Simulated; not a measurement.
**Kick test of a cell of MgBr₂**

The structure comes from a generated guess, relaxed at this level; another structure or a mixture of phases may lie lower.

All numbers below come from an electronic-structure code, DFT PBE, scalar-relativistic, plane waves, PAW. Settings: cutoff 420 eV, Γ-centred mesh 6×6×1 on the computed 3-atom cell, Gaussian smearing of 0.02 eV; no spin polarisation.

The cell below (3 atoms, layer group p-3m1 (No. 72)) is relaxed within its symmetry. The sheet is periodic along a and b; c holds vacuum.

```xyz
3
Lattice="3.8808 0.0000 0.0000 -1.9404 3.3608 0.0000 0.0000 0.0000 30.0600" Properties=species:S:1:pos:R:3 pbc="T T F"
Mg    0.0000    0.0000    9.0000
Br    0.0000    2.2406   10.5080
Br    1.9404    1.1203    7.4920
```

For the test a repeat of it with 6 atoms (edges 7.76, 3.88 Å) was strained at random (σ = 1.5 % a component), the atoms were moved at random (σ = 0.15 Å), and all was relaxed again on a coarse 4×4×1 mesh (in the run’s order of axes) with 0.10 eV smearing, with no symmetry imposed.

Question: Does it come back?

Answer: It returns, within 1 meV/atom of the unmoved cell on that mesh and with the same symmetry when read at 0.1 Å (C2/m at 0.01 Å, so small strains and shifts remain). No instability shows in this cell; modes of other wave vectors, which need another repeat, aren't tested.

Wall-clock times, where recorded: PBE single point (6 atoms), 18 s; PBE cell relaxation (2 runs, 3 to 6 atoms), 9.3 s to 2.4 min each. They ran on one thread of Arm Neoverse V1. The times give a sense of scale, and aren't a controlled comparison. The hosts were shared with other jobs. The program was a development build.
